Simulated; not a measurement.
## MgCd3O2 under compression: one row to predict

The structure comes from a proposed guess, relaxed at this level; another structure or a mixture of phases may lie lower.

All numbers below come from DFT PBE, scalar-relativistic, plane waves, PAW. Cutoff 420 eV, Γ-centred 12×12×4 mesh (6-atom cell), Gaussian smearing of 0.10 eV, no spin polarisation.

```xyz
6
Lattice="3.2216 0.0000 0.0000 -1.6108 2.7899 0.0000 0.0000 0.0000 10.1015" Properties=species:S:1:pos:R:3 pbc="T T T"
Mg    0.0000    0.0000    0.0000
Cd    1.6108    0.9300    2.6637
Cd    0.0000    1.8600    7.4377
Cd    0.0000    0.0000    5.0507
O     0.0000    1.8600    1.1390
O     1.6108    0.9300    8.9624
```

The cell was set to several volumes, with shape and atoms relaxed at each where symmetry leaves them free. Pressure is positive in compression, and energies count from the lowest row. No row has a gap on its mesh.

| row | V (Å³/atom) | P (GPa) | ΔE (meV/atom) |
| --- | --- | --- | --- |
| 1 | 13.316 | 14.98 | 75.3 |
| 2 | 13.770 | 10.22 | 39.8 |
| 3 | 14.224 | ? | ? |
| 4 | 14.678 | 2.83 | 3.9 |
| 5 | 15.132 | 0.00 | 0.0 |
| 6 | 15.586 | -2.37 | 3.5 |
| 7 | 16.040 | -4.32 | 13.1 |
| 8 | 16.645 | -6.20 | 33.2 |

Problem. Find B = −V·ΔP/ΔV from rows 4 and 6 and from rows 1 and 2, and from the two its slope B′ and its value B0 at zero pressure.

Solution. Rows 4 and 6 give −(14.678 + 15.586)/2 × (-2.37 − (2.83))/(15.586 − 14.678) = 86.7 GPa at a mean pressure of 0.23 GPa. Rows 1 and 2 give −(13.316 + 13.770)/2 × (10.22 − (14.98))/(13.770 − 13.316) = 142.0 GPa at a mean pressure of 12.60 GPa. So B′ = (142.0 − 86.7)/(12.60 − (0.23)) = 4.47 and B0 = 86.7 − 4.47 × (0.23) = 85.7 GPa. A third-order Birch–Murnaghan fit to all the energies gives B0 = 85.4 GPa and B′ = 5.1.

Problem. Estimate the pressure and energy of row 3.

Solution. From row 5, V0 = 15.132 × (1 + (0.00)/85.7) = 15.132 Å³/atom. Murnaghan's form P = (B0/B′)·[(V0/V)^B′ − 1] gives (85.7/4.47) × [(15.132/14.224)^4.47 − 1] = 6.11 GPa; the computed pressure is 6.21 GPa, so the estimate is off by -0.10 GPa. The work of compression from row 4, with the mean of the two pressures, gives ΔE = 3.9 + (6.11 + 2.83)/2 × (14.678 − 14.224)/160.2 × 1000 = 16.6 meV/atom (1 eV/Å³ = 160.2 GPa); the computed value is 16.6 meV/atom.

All volumes keep the k mesh of the relaxed cell. A later test with randomly moved atoms came back to the same energy, though modes that don't fit the test's cell weren't probed.

Wall-clock times with 6 atoms in the input, where recorded: PBE fixed-volume relaxation (7 runs), 2 to 3.4 min each; PBE cell relaxation (2 runs), 59 s to 3.5 min each. They ran on one thread of AMD EPYC (Zen 3). Launch command: `dft run input.yaml --threads 1 --pin off --max-ram 2560MiB --backend cpu --events-out ev --progress --plain --runs-dir out`. This isn't a like-for-like benchmark. The hosts were shared, so the times are rough. The program was a development build.
